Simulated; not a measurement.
# BeI2: a single-point run

Wanted: a converged single-point run for BeI2, and a check of what comes out. The structure is shown as the input types it. The cell is built on a prototype (CdCl2 type) and needn't be the phase found in nature.

Program: an electronic-structure code. Level of theory: density functional or hybrid calculation with the settings of its input, plane waves (as first typed). These are calculated values, not measurements.

3 further runs of the same task are left out: 3 that didn't finish.

### 1 Starting point

Symmetry: R-3m, No. 166, trigonal system. The conventional cell has a = 3.834 Å, b = 3.834 Å, c = 20.027 Å, α = 90.00°, β = 90.00°, γ = 120.00°. Be (site symmetry -3m) has 6 I at 2.68 Å as nearest neighbours. Around I (site symmetry 3m) lie 3 Be at 2.68 Å.

As a file:

```
Be I
1.0
     1.91696    1.10676    6.67558
    -1.91696    1.10676    6.67558
     0.00000   -2.21352    6.67558
Be I
1 2
Direct
  0.00000 0.00000 0.00000
  0.25770 0.25770 0.25770
  0.74230 0.74230 0.74230
```

### 2 Input and run

input.yaml

```yaml
crystal:
  lattice:
    - [1.9169603788, 1.1067575907, 6.6755805391]
    - [-1.9169603788, 1.1067575907, 6.6755805391]
    - [0.0, -2.2135151815, 6.6755805391]
  atoms:
    - { symbol: Be, position: [0.0, 0.0, 0.0] }
    - { symbol: I, position: [0.2577016813, 0.2577016813, 0.2577016813] }
    - { symbol: I, position: [0.7422983187, 0.7422983187, 0.7422983187] }
kpoints:
  mp_grid: { grid: [1, 1, 1] }
hamiltonian:
  xc: pbe
scf:
  occupations: { method: fixed }
  n_extra_bands: 4
output:
  forces: true
  stress: true
  eigenvalues: true
```

Started as:

```console
$ dft run input.yaml --threads 4 --pin off --max-ram 3686MiB --backend cpu --events-out ev --progress --plain --runs-dir out
```

What happens when this is run?

This run ends as converged. It gives a pressure of 34 GPa, which is large; a structure far from rest gives such values too, whatever the setting.

The suspect setting: kpoints.mp_grid.grid is [1, 1, 1]. One k-point can't sample the Brillouin zone of so small a cell.

The test: set kpoints.mp_grid.grid to [6, 6, 6].

Run times: of two timed runs behind this (inputs of 3 atoms), the shorter needed 0.92 s of wall time and the longer 2.7 s, on 4 threads (processor not recorded). Of these: PBE single point, 2.7 s. The program was a development build.
